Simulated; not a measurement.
What a trial cell of InAs relaxes into

The calculation used an electronic-structure code, DFT PBE, scalar-relativistic, plane waves, PAW. Cutoff 420 eV, Gaussian smearing, Γ-centred meshes. Cell and atoms relax first on a coarse mesh and then on a finer one. In between, the cell is made exact in the group found at 0.06 Å. In metals the finer mesh still leaves noise of several meV/atom or more. The steps can't lower the symmetry of their start. No spin polarisation.

A trial structure of InAs was built thus: random cell by space group and Wyckoff sites (P6/mmm, No. 191). Its size is a rough estimate.

```cif
data_structure
_symmetry_space_group_name_H-M 'P6/mmm'
_symmetry_Int_Tables_number 191
_cell_length_a 3.4121
_cell_length_b 3.4121
_cell_length_c 5.5677
_cell_angle_alpha 90.000
_cell_angle_beta 90.000
_cell_angle_gamma 120.000
_cell_volume 56.14
loop_
_atom_site_label
_atom_site_type_symbol
_atom_site_symmetry_multiplicity
_atom_site_Wyckoff_symbol
_atom_site_fract_x
_atom_site_fract_y
_atom_site_fract_z
_atom_site_occupancy
In1 In 1 a 0.00000 0.00000 0.00000 1
As1 As 1 b 0.00000 0.00000 0.50000 1
```

Formation energies are uncorrected and refer to the elements' standard structures at the same level.

Q: Describe the relaxed structure.

A: The symmetry stays P6/mmm (No. 191). The volume per atom shrinks by 17.4 %, from 28.1 to 23.2 Å³. The shortest distance goes from 2.78 Å (In–As) to 2.90 Å (In–As). The ratio c/a of the conventional cell changes by a factor of 1.17. The energy falls by about 0.21 eV/atom (the start's value is from the coarse mesh). Conventional cell: a = 3.040 Å, c = 5.796 Å. Around In lie 2 As at 2.90 Å and 6 In at 3.04 Å; As is surrounded by 2 In at 2.90 Å and 6 As at 3.04 Å.

```xyz
2
Lattice="3.0399 0.0000 0.0000 -1.5199 2.6326 0.0000 0.0000 0.0000 5.7960" Properties=species:S:1:pos:R:3 pbc="T T T"
In    0.0000    0.0000    0.0000
As    0.0000    0.0000    2.8980
```

Q: How does it come out in energy, and is it a metal?

A: The energy over the elements is +0.16 eV/atom and the gap on the 24×24×10 mesh of the 2-atom cell is 0 eV (a metal).

The separate elements lie lower, so it is unstable against them.

The last run used Gaussian smearing of 0.10 eV. The reference form of As is held partly by dispersion forces, which this level lacks. A structure relaxed within its symmetry needn't be a true minimum. Another cell of InAs relaxed alike, in P6_3/mmc, lies 147 meV/atom lower, so this cell isn't the stable form at this level.

Wall time of the runs, where recorded: PBE single point (2 atoms), 1.4 s; PBE cell relaxation (3 runs, 2 to 4 atoms), 7.2 s to 1.9 min each. They ran on one thread of Arm Neoverse V1. Launch command: `dft run input.yaml --threads 1 --pin off --max-ram 2560MiB --backend cpu --events-out ev --progress --plain --runs-dir out`. Each time covers all that its run computed. The hosts were shared with other jobs. The program was a development build.
